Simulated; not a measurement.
## What moves the pressure of GeSe?

```yaml
crystal:
  lattice:
    - [0.00000, 3.17243, 3.17243]
    - [3.17243, 0.00000, 3.17243]
    - [3.17243, 3.17243, 0.00000]
  atoms:
    - { symbol: Ge, position: [0.00000, 0.00000, 0.00000] }
    - { symbol: Se, position: [0.25000, 0.25000, 0.25000] }
```

Atom numbers follow the list: Ge1, Se2.

The structure comes from a relaxation in the same program, started in the zincblende type, and has space group F-43m. Whether it is a known phase or the ground state wasn't checked.

Computed with an electronic-structure code, DFT, PBE, all-electron LAPW, scalar-relativistic.

Sampling and basis: a Γ-centred 10×10×10 k mesh, Fermi–Dirac smearing of 0.08 eV, basis error target 0.5 meV/atom, no spin polarisation.

In this reference run the pressure is 0.0 GPa (positive in compression). Each change below is made alone, on the same k mesh, with fractional coordinates held unless an atom is moved; x, y and z are the Cartesian axes.

(1) Order the changes by the shift of the pressure, most negative first.
A. functional lda
B. volume scaled by 1.02
C. x and y strained by -1 %, z held
D. functional pbesol
E. spin-orbit coupling on
F. x and y strained by -1.5 %, z held

## Answers

(1) A (-3.1 GPa), D (-1.9 GPa), B (-0.7 GPa), E (0.0 GPa), C (+0.7 GPa), F (+1.1 GPa).

Time and hardware: 7 timed runs behind this (inputs of 2 atoms) took 18 to 85 s of wall time each (median 42 s), on one thread of Arm Neoverse V1 (where recorded). Some hosts were shared, so the times are rough. The program was a development build.
